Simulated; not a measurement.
## YC₂ under compression: one row to predict

The cell was reached from a generator's guess, though it ends in a space group that the part of the Crystallography Open Database at hand lists for this formula.

The calculation used an electronic-structure code, DFT PBE, scalar-relativistic, plane waves, PAW. Plane waves to 420 eV, a 14×14×14 mesh through Γ for the 3-atom cell and 0.10 eV Gaussian smearing; no spin polarisation.

```cif
data_structure
_symmetry_space_group_name_H-M 'I4/mmm'
_symmetry_Int_Tables_number 139
_cell_length_a 3.6778
_cell_length_b 3.6778
_cell_length_c 6.1924
_cell_angle_alpha 90.000
_cell_angle_beta 90.000
_cell_angle_gamma 90.000
_cell_volume 83.76
loop_
_atom_site_label
_atom_site_type_symbol
_atom_site_symmetry_multiplicity
_atom_site_Wyckoff_symbol
_atom_site_fract_x
_atom_site_fract_y
_atom_site_fract_z
_atom_site_occupancy
Y1 Y 2 a 0.00000 0.00000 0.00000 1
C1 C 4 e 0.50000 0.50000 0.10499 1
```

The cell was set to several volumes, with shape and atoms relaxed at each where symmetry leaves them free. Pressure is positive in compression, and energies count from the lowest row. No row has a gap on its mesh.

```csv
row,V (Å³/atom),P (GPa),ΔE (meV/atom)
1,12.284,18.21,84.7
2,12.703,12.48,44.8
3,13.122,?,?
4,13.541,3.50,4.4
5,13.960,0.00,0.0
6,14.378,-2.96,4.0
7,14.797,-5.45,15.1
8,15.356,-8.17,39.0
```

Problem. Find B = −V·ΔP/ΔV from rows 4 and 6 and from rows 1 and 2, and from the two its slope B′ and its value B0 at zero pressure.

Solution. Rows 4 and 6 give −(13.541 + 14.378)/2 × (-2.96 − (3.50))/(14.378 − 13.541) = 107.7 GPa at a mean pressure of 0.27 GPa. Rows 1 and 2 give −(12.284 + 12.703)/2 × (12.48 − (18.21))/(12.703 − 12.284) = 170.9 GPa at a mean pressure of 15.35 GPa. So B′ = (170.9 − 107.7)/(15.35 − (0.27)) = 4.19 and B0 = 107.7 − 4.19 × (0.27) = 106.6 GPa. A third-order Birch–Murnaghan fit to all the energies gives B0 = 106.6 GPa and B′ = 4.5.

Problem. Estimate the pressure and energy of row 3.

Solution. From row 5, V0 = 13.960 × (1 + (0.00)/106.6) = 13.960 Å³/atom. Murnaghan's form P = (B0/B′)·[(V0/V)^B′ − 1] gives (106.6/4.19) × [(13.960/13.122)^4.19 − 1] = 7.53 GPa; the computed pressure is 7.62 GPa, so the estimate is off by -0.09 GPa. The work of compression from row 4, with the mean of the two pressures, gives ΔE = 4.4 + (7.53 + 3.50)/2 × (13.541 − 13.122)/160.2 × 1000 = 18.8 meV/atom (1 eV/Å³ = 160.2 GPa); the computed value is 18.7 meV/atom.

All volumes keep the k mesh of the relaxed cell. A later test with randomly moved atoms came back to the same energy, though modes that don't fit the test's cell weren't probed.

Wall times with 3 atoms in the input, where recorded: PBE fixed-volume relaxation (7 runs), 28 to 38 s each; PBE cell relaxation (2 runs), 31 to 62 s each. They ran on one thread of Intel Xeon Platinum 8488C (Sapphire Rapids). Launch command: `dft run input.yaml --threads 1 --pin off --max-ram 2560MiB --backend cpu --events-out ev --progress --plain --runs-dir out`. The times give a sense of scale, and aren't a controlled comparison. The hosts were shared, and the program was a development build.
